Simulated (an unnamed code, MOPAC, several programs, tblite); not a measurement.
# Many methods on one cell: LaSb (zincblende)

LaSb built on the zincblende prototype, relaxed with r2SCAN in the unnamed code, was computed with several methods. It is cubic, F-43m (No. 216); a = 7.274 Å in the conventional setting, 48.11 Å³ an atom. Around La lie 4 Sb at 3.15 Å; around Sb lie 4 La at 3.15 Å. Values at 0 K without nuclear motion; spin polarisation is off, and the phase may be a hypothetical one.

```xyz
2
Lattice="0.0000 3.6370 3.6370 3.6370 0.0000 3.6370 3.6370 3.6370 0.0000" Properties=species:S:1:pos:R:3 pbc="T T T"
La    0.0000    0.0000    0.0000
Sb    1.8185    1.8185    1.8185
```

Gaps and times are for a single point on this cell; volume and bulk modulus come from each method's own relaxation or energy curve at fixed shape. Times are rough, from shared hosts (Arm Neoverse N1), and each method has its own mesh and cell size. A dagger marks a closed or tiny gap in a crystal that DFT finds insulating: a failure of the method or a wrong SCF state. PM7 (MOPAC): levels, charges or heat of formation failed a check of plausibility, so no values are given. PM7 (MOPAC), GFN1-xTB (tblite), GFN2-xTB (tblite) treat a cluster of cells at its zone centre, which samples few k points: where these miss a band edge, the gap comes out too large for that reason alone. Gaps from k meshes are read at a limited set of points (mesh, symmetry points, PBE's band edges), so each method's own least gap may be somewhat smaller. xTB and the PM methods were fitted mostly to molecules, and can miss a solid's gap by electronvolts. d marks a direct gap, i an indirect one (no mark: not told apart), a dash a value that wasn't computed or didn't pass its checks.

```csv
method,kind,gap (eV),own volume (Å³/atom),bulk modulus (GPa),atoms computed,processor time
light PBE (260 eV and a coarse mesh),light plane-wave,1.27 d,–,–,2,1.6 s
PBE,semilocal,1.31 d,48.28,32,2,6.9 s
GFN2-xTB (tblite),tight binding,4.39,–,–,64,–
r2SCAN,semilocal,1.54 d,48.11,35,2,16 s
GFN1-xTB (tblite),tight binding,0.00†,–,–,64,–
PM7 (MOPAC),semi-empirical,–,–,–,64,–
```

Against r2SCAN (1.54 eV) and with closed or daggered gaps left aside, the nearest gap at the points sampled is that of PBE (-0.23 eV) and the farthest that of GFN2-xTB (tblite) (+2.85 eV). r2SCAN is only a yardstick of convenience: semilocal gaps usually lie below measured ones, which GLLB-SC and hybrids aim to mend.

Runs without a result: GLLB-SC (GPAW) (single point), PBE/single zeta (GPAW) (single point).

Spin-orbit coupling is left out, which matters wherever the heavy atoms make up the band edges.
